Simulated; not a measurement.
# A free-standing layer: SnSO (1T layer)

A guessed layer is relaxed in its plane on PAW files, symmetry kept. The start:

```
CELL_PARAMETERS angstrom
3.31840 0.00000 0.00000
-1.65920 2.87382 0.00000
0.00000 0.00000 22.00000
ATOMIC_POSITIONS crystal
Sn 0.00000 0.00000 0.50000
O 0.33333 0.66667 0.56655
S 0.66667 0.33333 0.43345
```

Level of theory: DFT with r²SCAN, scalar-relativistic, in the program; a Γ-centred 15×15×1 k mesh, Fermi–Dirac smearing of 0.03 eV, no spin polarisation. LAPW: all electrons, basis error target 1 meV/atom; PAW: frozen-core files, cutoff 500 eV.

The relaxation takes a 15×15×1 mesh and no images along the normal. Single points take 16 Å of vacuum and a dipole correction. Whether the layer is stable against distortions or other structures wasn't tested.

Spin–orbit coupling is left out, which matters for the heavy atoms. The PAW files were made under PBE.

Task: What geometry does it relax to?

Result: a = 3.427 Å, 2.443 Å between the outer atoms, shortest distance 2.183 Å. LAPW, relaxing on from there, ends at a = 3.427 Å. The cell:
```xyz
3
Lattice="3.4270 0.0000 0.0000 -1.7135 2.9679 0.0000 0.0000 0.0000 18.4428" Properties=species:S:1:pos:R:3 pbc="T T T"
Sn    0.0000    0.0000    9.5211
O     0.0000    1.9786   10.4428
S     1.7135    0.9893    8.0000
```

Task: What are its gap and its levels against the vacuum?

Result: LAPW: gap 1.28 eV, valence top 6.49 eV below the vacuum level of the top face, vacuum step -0.10 eV. PAW: gap 1.27 eV, valence top 6.49 eV below the vacuum level of the top face, vacuum step -0.10 eV.

Task: How does its energy compare with the elements (O O2 gas, S S6 rings, Sn alpha-Sn)?

Result: It lies at -0.879 eV/atom by LAPW and -0.878 eV/atom by PAW. The functional lacks long-range dispersion, which matters for the layered or molecular reference states. S6 rings stand in for α-S8.

Task: Both vectors of the plane are scaled by 0.95, heights and fractions held. What does LAPW give?

Result: The energy rises by 103.8 meV/atom, the mean stress in the plane is 11.1 N/m (positive in compression), and the sheet is: gap 1.18 eV, valence top 5.74 eV below the vacuum level of the top face, vacuum step -0.28 eV. Read as harmonic, ΔE/(A·ε²) = C11 + C12 ≈ 200 N/m with the atoms clamped, a rough figure, since a strain of this size isn't harmonic.

Task: Both vectors of the plane are scaled by 1.06, heights and fractions held. What does LAPW give?

Result: The energy rises by 108.7 meV/atom, the mean stress in the plane is -7.4 N/m (positive in compression), and the sheet is: gap 1.24 eV, valence top 7.15 eV below the vacuum level of the top face, vacuum step 0.11 eV. Read as harmonic, ΔE/(A·ε²) = C11 + C12 ≈ 140 N/m with the atoms clamped, a rough figure, since a strain of this size isn't harmonic.

Task: What changes if relativity is switched off, at the same positions?

Result: LAPW then gives: gap 1.62 eV, valence top 6.38 eV below the vacuum level of the top face, vacuum step -0.32 eV.

Cost: 9 timed runs behind this (inputs of 3 atoms) needed 17 s to 2.3 min of wall time each (median 1.7 min), on 2 threads of Arm Neoverse V1. Launch command: `dft run input.yaml --threads 2 --pin off --max-ram 4096MiB --backend cpu --events-out ev --progress --plain --runs-dir out`. The hosts were shared, and the program was a development build.
